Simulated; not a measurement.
# A Ga vacancy in spinel ZnGa2O4, 55 atoms, charge −3

All numbers below come from DFT, PBEsol, PAW, plane waves.

Command:

```sh
dft run in.yaml --threads 8 --pin off --max-ram 118750MiB --runs-dir r --events-out ev --progress --plain --backend cuda --devices 0,
```

The input less its lattice and atoms:

```yaml
crystal:
  symmetry: { detect: false }
kpoints:
  mp_grid: { grid: [1, 1, 1], shift: [0.25, 0.25, 0.25] }
hamiltonian:
  xc: pbesol
total_charge: -3
scf:
  occupations: { method: fermi_dirac, width: 0.01 }
relax:
  f_tol: 0.03
  max_steps: 80
  escape_saddle: false
  adjacent_minimum: "off"
output:
  forces: true
  eigenvalues: true
  populations: true
  charged_corrections: { epsilon: 10.4 }
```

Start:

```xyz
55
Lattice="8.3400 0.0000 0.0000 0.0000 8.3400 0.0000 0.0000 0.0000 8.3400" Properties=species:S:1:pos:R:3 pbc="T T T"
Zn    7.2972    3.1366    3.1146
Zn    3.1678    7.3137    3.1224
Zn    3.1169    3.1079    7.2775
Zn    1.0385    1.0347    1.0423
Zn    7.2962    7.2953    7.2684
Zn    5.2031    5.1996    1.0200
Zn    5.2340    1.0553    5.2126
Zn    1.0362    5.2134    5.2340
Ga    4.1885    8.3302    0.0355
Ga    6.2633    2.0937    0.0526
Ga    6.2702    8.3210    2.0918
Ga    8.3273    4.1657    8.3312
Ga    2.0627    6.2510    8.3399
Ga    0.0122    0.0111    4.1327
Ga    2.0717    2.0967    4.1415
Ga    2.0486    4.1791    2.0639
Ga    4.1709    2.0941    2.0810
Ga    6.2314    6.2611    4.1569
Ga    2.0627    8.3054    6.2755
Ga    6.2176    4.1695    6.2707
Ga    0.0328    6.2638    2.0997
Ga    8.2982    2.0774    6.2375
Ga    4.1706    6.2516    6.2615
O     4.2879    0.1147    1.9800
O     6.1401    1.9671    1.9638
O     4.2978    2.0075    0.0914
O     6.1787    0.1023    0.1032
O     0.0946    4.2322    1.9917
O     1.9734    6.1727    2.0000
O     0.0760    6.1991    0.1059
O     1.9637    4.2684    0.1077
O     0.0834    0.1093    6.1436
O     1.9357    1.9743    6.1629
O     0.1020    1.9643    4.2529
O     1.9603    0.0719    4.2601
O     2.1804    2.1676    2.1745
O     4.0791    4.0456    2.1589
O     4.0707    2.2081    4.0697
O     2.1898    4.0832    4.1005
O     4.2541    4.2830    6.1756
O     6.1407    6.1384    6.1854
O     4.2670    6.1682    4.2408
O     6.1984    4.2917    4.2959
O     6.3360    6.3740    2.1922
O     8.2147    8.2389    2.1711
O     8.2219    6.3354    4.0582
O     6.3720    8.1924    4.0540
O     6.3774    2.2016    6.3533
O     8.2782    4.0839    6.3634
O     8.2602    2.1437    8.2687
O     6.3393    4.1142    8.2417
O     2.1959    6.3775    6.3392
O     4.0775    8.2171    6.3423
O     4.0615    6.3801    8.2515
O     2.1782    8.2574    8.2504
```

Steps:

```tsv
step	energy less the first (eV)	largest force component (eV/Å)
start	0.000	2.744
1	-2.088	1.588
2	-2.847	0.205
3	-2.864	0.012
4	-2.864	0.012
```

A structure on the way, about -2.09 eV from the start:

```
Zn Ga O
1.0
     8.34002    0.00000    0.00000
     0.00000    8.34002    0.00000
     0.00000    0.00000    8.34002
Zn Ga O
8 15 32
Direct
  0.87936 0.37840 0.37370
  0.37866 0.88017 0.37547
  0.37412 0.37302 0.87712
  0.12459 0.12640 0.12453
  0.87396 0.87282 0.87254
  0.62547 0.62205 0.11765
  0.62608 0.12230 0.62615
  0.11932 0.62410 0.62680
  0.50083 0.99798 0.00259
  0.74929 0.24948 0.00513
  0.75069 0.99785 0.25079
  0.00030 0.49981 0.99876
  0.24918 0.74978 0.00025
  0.00119 0.00169 0.49728
  0.25255 0.25508 0.49995
  0.25200 0.50227 0.25235
  0.50187 0.25499 0.25374
  0.74454 0.74723 0.49575
  0.24793 0.99746 0.75093
  0.74218 0.49856 0.74622
  0.00313 0.75176 0.25236
  0.99694 0.24902 0.74789
  0.49766 0.74677 0.74671
  0.51239 0.01522 0.23561
  0.74147 0.23673 0.23664
  0.51337 0.23699 0.01289
  0.73983 0.01043 0.01145
  0.01517 0.51006 0.23635
  0.23637 0.74343 0.23872
  0.01102 0.74259 0.01294
  0.23601 0.51297 0.01547
  0.00942 0.01139 0.73912
  0.23399 0.23663 0.74339
  0.01371 0.23571 0.50993
  0.23421 0.01194 0.51072
  0.26069 0.25916 0.26121
  0.48834 0.48597 0.24153
  0.48743 0.24398 0.48806
  0.24330 0.48843 0.48897
  0.51015 0.51427 0.75774
  0.73683 0.73774 0.74095
  0.51267 0.75580 0.51087
  0.75896 0.51484 0.51418
  0.76099 0.76338 0.25697
  0.98635 0.98987 0.26014
  0.98526 0.76264 0.48699
  0.76438 0.98304 0.48725
  0.76499 0.25976 0.76225
  0.98892 0.48846 0.76507
  0.98809 0.25863 0.99067
  0.76412 0.48982 0.98471
  0.25743 0.76452 0.76151
  0.48794 0.98454 0.76258
  0.48742 0.76464 0.98732
  0.25952 0.99026 0.98872
```

End:

```
Zn Ga O
1.0
     8.34002    0.00000    0.00000
     0.00000    8.34002    0.00000
     0.00000    0.00000    8.34002
Zn Ga O
8 15 32
Direct
  0.87969 0.37773 0.37755
  0.37733 0.88008 0.37755
  0.37729 0.37759 0.87984
  0.12665 0.12704 0.12690
  0.87272 0.87307 0.87296
  0.62200 0.62239 0.11982
  0.62207 0.11999 0.62222
  0.11969 0.62243 0.62232
  0.49966 0.00010 0.99992
  0.74881 0.25093 0.99991
  0.74883 0.00004 0.25077
  0.99975 0.50004 0.99991
  0.25061 0.74917 0.99995
  0.99967 0.00003 0.49990
  0.25918 0.25957 0.50393
  0.25921 0.50403 0.25948
  0.50368 0.25953 0.25945
  0.74015 0.74057 0.49593
  0.25054 0.00006 0.74904
  0.74014 0.49612 0.74050
  0.99964 0.74914 0.25078
  0.99961 0.25092 0.74899
  0.49568 0.74057 0.74042
  0.51304 0.01127 0.23476
  0.74288 0.23907 0.23893
  0.51301 0.23485 0.01107
  0.74087 0.01130 0.01119
  0.01084 0.51337 0.23470
  0.23869 0.74324 0.23894
  0.01096 0.74121 0.01115
  0.23457 0.51337 0.01111
  0.01093 0.01130 0.74109
  0.23867 0.23907 0.74308
  0.01087 0.23485 0.51322
  0.23448 0.01124 0.51324
  0.26031 0.26066 0.26061
  0.48422 0.48459 0.23645
  0.48424 0.23664 0.48450
  0.23629 0.48463 0.48450
  0.51511 0.51555 0.76345
  0.73903 0.73947 0.73929
  0.51509 0.76343 0.51537
  0.76322 0.51554 0.51547
  0.76064 0.76103 0.25673
  0.98844 0.98878 0.25874
  0.98851 0.76523 0.48659
  0.76487 0.98883 0.48655
  0.76062 0.25684 0.76090
  0.98855 0.48670 0.76511
  0.98843 0.25886 0.98864
  0.76489 0.48672 0.98872
  0.25649 0.76106 0.76092
  0.48635 0.98885 0.76507
  0.48637 0.76533 0.98877
  0.25851 0.98882 0.98867
```

The run converged.

Time: 4.4 s of wall time on one NVIDIA GB300 with 8 processor threads, on a host shared with other runs; peak host memory 1.9 GiB.

Q: How much energy did the relaxation gain, and which atom moved most?

A: 2.86 eV in 4 steps, from a start with small random displacements; atom 38 (O) moved 0.24 Å, the median atom 0.05 Å (drift of the whole cell removed).
